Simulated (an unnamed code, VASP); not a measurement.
## Two plane-wave programs on Ni

```
CELL_PARAMETERS angstrom
0.00000 2.46815 2.46815
2.46815 0.00000 2.46815
2.46815 2.46815 0.00000
ATOMIC_POSITIONS crystal
Ni 0.12500 0.12500 0.12500
Ni 0.87500 0.87500 0.87500
```

Alike in both runs: functional LDA; k mesh 11 × 11 × 11; occupations fermi-dirac, width 0.1 eV; no spin polarisation.

The unnamed code relaxed the structure, and its values are those at the end. VASP's run is a single point on that final structure, the one shown.

|  | VASP | unnamed code |
| --- | --- | --- |
| version | VASP 6.6.1 | unnamed code |
| potentials or method | VASP PAW LDA potentials, release 64 (Ni) | plane waves (420 eV) with PAW, scalar-relativistic |
| plane-wave cutoff (eV) | 520 | 420 |
| valence electrons in the cell | 20 | 36 |

|  | VASP | unnamed code | unnamed code less VASP |
| --- | --- | --- | --- |
| pressure (GPa) | -0.2 | 0.0 | +0.21 |

The two sets of potentials don't hold the same shells in valence. The unnamed code warned: «pseudo_functional_mismatch».

Caveats: the run has no spin polarisation. Spin polarisation is off, so any magnetic state and its effect on volume and gap are missing.

Run times:

- unnamed code: 2.5 s of wall time on 2 threads of an Intel Xeon 6975P-C (Granite Rapids), started by `dft run input.yaml --threads 2 --pin off --max-ram 5120MiB --backend cpu --events-out ev --progress --plain --runs-dir out`.

Each time is that of a single run on a host shared with other jobs, which can slow it. The unnamed code's time covers its whole relaxation, of 4 steps. The unnamed code was a development build. These times show the scale of the cost.
